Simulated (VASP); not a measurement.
# Rb: self-consistent run

Rb, I4/mmm (no. 139), 1 atom in the cell. RPBE; PAW potentials Rb_sv (PBE set).

What the run is for: stress.

## Input

INCAR:
```
  ALGO = Normal
  EDIFF = 1E-8
  ENCUT = 580
  GGA = RP
  GGA_COMPAT = F
  ISIF = 2
  ISMEAR = 1
  LASPH = T
  LCHARG = F
  LREAL = F
  LWAVE = F
  NBANDS = 23
  NELM = 120
  PREC = Accurate
  SIGMA = 0.05
```

KPOINTS:
```
Automatic mesh
0
Gamma
  13 13 13
  0 0 0
```

POSCAR:
```
Rb
1.0
   -2.8025000000      2.8025000000      2.8305250000
    2.8025000000     -2.8025000000      2.8305250000
    2.8025000000      2.8025000000     -2.8305250000
Rb
1
Direct
    0.0000000000      0.0000000000      0.0000000000
```

Commands:
```
cat potpaw_PBE.64/Rb_sv/POTCAR > POTCAR
mpirun -np 1 vasp_std > vasp.out
```

## Result

- Pressure (GPa): 0.36
- Gap on the mesh (eV): 0.000
- Fermi level (eV): 0.231

VASP 6.6.1 took 130 s on 1 core (Intel Xeon 6975P-C (Granite Rapids)), a shared host.
